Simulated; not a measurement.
Trial structure of LiTaS₂, not yet relaxed:

```cif
data_structure
_symmetry_space_group_name_H-M 'P4/mmm'
_symmetry_Int_Tables_number 123
_cell_length_a 4.7676
_cell_length_b 4.7676
_cell_length_c 4.7676
_cell_angle_alpha 90.000
_cell_angle_beta 90.000
_cell_angle_gamma 90.000
_cell_volume 108.37
loop_
_atom_site_label
_atom_site_type_symbol
_atom_site_symmetry_multiplicity
_atom_site_Wyckoff_symbol
_atom_site_fract_x
_atom_site_fract_y
_atom_site_fract_z
_atom_site_occupancy
Li1 Li 1 d 0.50000 0.50000 0.50000 1
Ta1 Ta 1 a 0.00000 0.00000 0.00000 1
S1 S 2 f 0.50000 0.00000 0.00000 1
```

All numbers below come from an electronic-structure code, DFT PBE, scalar-relativistic, plane waves, PAW. Plane waves to 420 eV, a k mesh through Γ of 4×4×4 on the computed 4-atom cell and Gaussian smearing (0.10 eV); collinear spin from starting moments 0.0 1.0 0.0 0.0 μB.

Formation energies are uncorrected and refer to the elements' standard structures at the same level.

**Question.** How far from equilibrium is it?

**Answer.** The pressure is -3.2 GPa (the mean over three directions, positive in compression), the largest force is 0.00 eV/Å (symmetry fixes the atoms), and the energy is −0.34 eV/atom against the elements. The shortest distance is 2.38 Å.

**Question.** Is it a good guess?

**Answer.** A rough one: relaxing gains about 0.36 eV/atom (the start's value is from the coarse mesh, so the gain is rough) in 15 ionic steps and ends at −0.70 eV/atom on the finer mesh. The symmetry stays P4/mmm (No. 123). The volume per atom shrinks by 30.7 %, from 27.1 to 18.8 Å³. The shortest distance stays 2.38 Å (Ta–S). The ratio c/a of the conventional cell changes by a factor of 0.70. Conventional cell: a = 4.753 Å, c = 3.327 Å. Li has 8 S at 2.90 Å and 2 Li at 3.33 Å; Ta has 4 S at 2.38 Å; S has 2 Ta at 2.38 Å and 4 Li at 2.90 Å.

The last run used a 10×10×14 mesh (in the run's order of axes) for its 4-atom cell and Gaussian smearing of 0.10 eV. These runs have no spin–orbit coupling, which can matter for Ta. The cell is a metal run without spin; a magnetic state may lie lower. The reference form of S is held partly by dispersion forces, which this level lacks. The relaxation can't lower the symmetry of the start, and the grade says only how near the guess is to its own end. A structure relaxed within its symmetry needn't be a true minimum.

Wall-clock times with 4 atoms in the input, where recorded: PBE single point, 8.1 s; PBE cell relaxation (2 runs), 49 s to 7.1 min each. They ran on one thread of Arm Neoverse V1. Launch command: `dft run input.yaml --threads 1 --pin off --max-ram 2048MiB --backend cpu --events-out ev --progress --plain --runs-dir out`. This isn't a like-for-like benchmark. The hosts were shared, so the times are rough. The program was a development build.
